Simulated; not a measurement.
## Y3ScO6: phonon heat capacity and phonon entropy against temperature

Results calculated with an electronic-structure code, not measured. Harmonic vibrational free energy, entropy and heat capacity at constant volume, per atom, from the force constants of a q mesh, imaginary modes left out; plane waves with PAW datasets, Gamma-centred k mesh.

Structure of every row (space group R3, No. 146):
```
Y3ScO6
1.0
      2.8477     1.6441     4.9743
     -2.8477     1.6441     4.9743
      0.0000    -3.2882     4.9743
Y Sc O
3 1 6
Direct
  0.85872 0.85872 0.85872
  0.64121 0.64121 0.64121
  0.13878 0.13878 0.13878
  0.35356 0.35356 0.35356
  0.46023 0.06454 0.72417
  0.24536 0.54298 0.97046
  0.97046 0.24536 0.54298
  0.06454 0.72417 0.46023
  0.72417 0.46023 0.06454
  0.54298 0.97046 0.24536
```

Settings of every row: functional PBE; dispersion none; spin none; wave cutoff 420 eV; k mesh 6x6x6; occupations fixed; smearing width 0 eV; pressure 0 GPa; phonon method linear response; q mesh 2x2x2.

Limits: phonon interpolation lacks quadrupole term; the cell comes from a prototype or a list of computed structures and needn't be the stable phase.

```csv
row,temperature (K),phonon heat capacity (kB/atom),phonon entropy (kB/atom),phonon free energy (meV/atom)
1,200,2.006,1.587,46.7
2,300,?,?,?
3,400,2.669,3.238,4.1
4,500,2.779,3.847,-26.5
5,600,2.843,4.36,-61.9
6,700,2.883,4.801,-101.4
7,800,2.91,5.188,-144.5
8,900,2.928,5.532,-190.7
9,1000,2.941,5.841,-239.7
```

Question: what phonon heat capacity and phonon entropy should row 2 give?

Worked fit of phonon heat capacity. At high temperature a harmonic heat capacity falls short of its limit by a term in 1/T², so take t = (100 K / T)². The shown rows have t = 0.25, 0.0625, 0.04, 0.02778, 0.02041, 0.01562, 0.01235, 0.01. Least squares give phonon heat capacity = 2.9968 − 5.6952 × t + 6.928 × t² kB/atom; a straight line predicts inner rows, each left out in turn, worse (root mean square 0.027 against 0.0016 kB/atom). The rows lie off it by 0.000, 0.001, -0.001, -0.001, 0.000, 0.000, 0.000, 0.000. The constant, 2.9968 kB/atom, is to be held against the harmonic limit of 3 k_B an atom. The withheld row has t = 0.11111, so the fit gives 2.9968 − 5.6952 × (0.11111) + 6.928 × (0.11111)² = 2.450 kB/atom.

The calculation gave 2.458 kB/atom. The fit lies 0.008 kB/atom (0.86 % of the column's range) below it; its largest miss of a shown row is 0.001 kB/atom.

Worked fit of phonon entropy. Entropy rises as the heat capacity times the change of ln T, so take t = ln(T / 300 K). The shown rows have t = -0.4055, 0.2877, 0.5108, 0.6931, 0.8473, 0.9808, 1.0986, 1.204. Least squares give phonon entropy = 2.531 + 2.44499 × t + 0.26119 × t² kB/atom; a straight line predicts inner rows, each left out in turn, worse (root mean square 0.069 against 0.014 kB/atom). The rows lie off it by 0.004, -0.018, -0.001, 0.009, 0.011, 0.008, 0.000, -0.012 (root mean square 0.0097 kB/atom), a smooth pattern that one more power would take up: the form is only approximate. The slope at t = 0, 2.44 kB/atom, estimates the heat capacity at 300 K. The withheld row has t = 0, so the fit gives 2.531 + 2.44499 × (0) + 0.26119 × (0)² = 2.531 kB/atom.

The calculation gave 2.499 kB/atom. The fit lies 0.032 kB/atom (1.3 % of the value, 0.75 % of the column's range) above it; its largest miss of a shown row is 0.018 kB/atom.

The other values of row 2: phonon free energy 28.9 meV/atom.

Cost: the PBE phonon run behind this took 42 min of wall time on 4 threads of Intel Xeon at 2.7 GHz, with a peak memory of 3.3 GiB. Command: `dft run input.yaml --threads 4 --pin off --max-ram 8192MiB --backend cpu --events-out ev --progress --plain --runs-dir out`. The host was shared with other jobs. The program was a development build.
